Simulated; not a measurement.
Method: DFT PBE, scalar-relativistic, plane waves, PAW. All cells share a 420 eV cutoff and Γ-centred k meshes spaced at most about 0.3 Å⁻¹ (about 0.25 or finer for metals, 2π included). No spin polarisation.

Temperature and zero-point effects are left out.

Question: Which of these relaxed structures of Sn3O is the lowest in energy?
A.

```
Sn O
1.0
     6.05374    0.00000    0.00000
    -3.02687    5.24269    0.00000
     0.00000    0.00000    5.78485
Sn O
6 2
Cartesian
  2.0214 0.0000 0.0000
  1.0107 1.7506 2.8924
  -1.0107 1.7506 0.0000
  4.0323 0.0000 2.8924
  2.0161 3.4921 0.0000
  -2.0161 3.4921 2.8924
  0.0000 3.4951 1.4462
  3.0269 1.7476 4.3386
```

B.

```
Sn O
1.0
    -2.85474    2.85474    2.85474
     2.85474   -2.85474    2.85474
     2.85474    2.85474   -2.85474
Sn O
3 1
Direct
  0.00000 0.50000 0.50000
  0.50000 0.00000 0.50000
  0.50000 0.50000 0.00000
  0.00000 0.00000 0.00000
```

C.

```
Sn O
1.0
     0.00000    3.49832    3.49832
     3.49832    0.00000    3.49832
     3.49832    3.49832    0.00000
Sn O
3 1
Direct
  0.50000 0.50000 0.50000
  0.25000 0.25000 0.25000
  0.75000 0.75000 0.75000
  0.00000 0.00000 0.00000
```

Answer: A. The next of these, B, lies 212 meV/atom higher. Forms: A P6_322; B Im-3m; C BiF3 (D0_3) type, Fm-3m. Counting Sn atoms around O (those within 1.25 times the shortest such distance or 1.15 times the sum of covalent radii, 1.27 where that leaves under three; a plus sign parts nearer from farther groups; the shortest distance is added where it exceeds 1.18 times the sum of covalent radii): A has O 6 from 2.5 Å; B has O 6 from 2.9 Å; C has O 8+6 from 3.0 Å. All come from invented guesses.

Cells relaxed within their symmetry can be saddle points. Some candidate types were left out of the draw beforehand, so a known form may be missing.
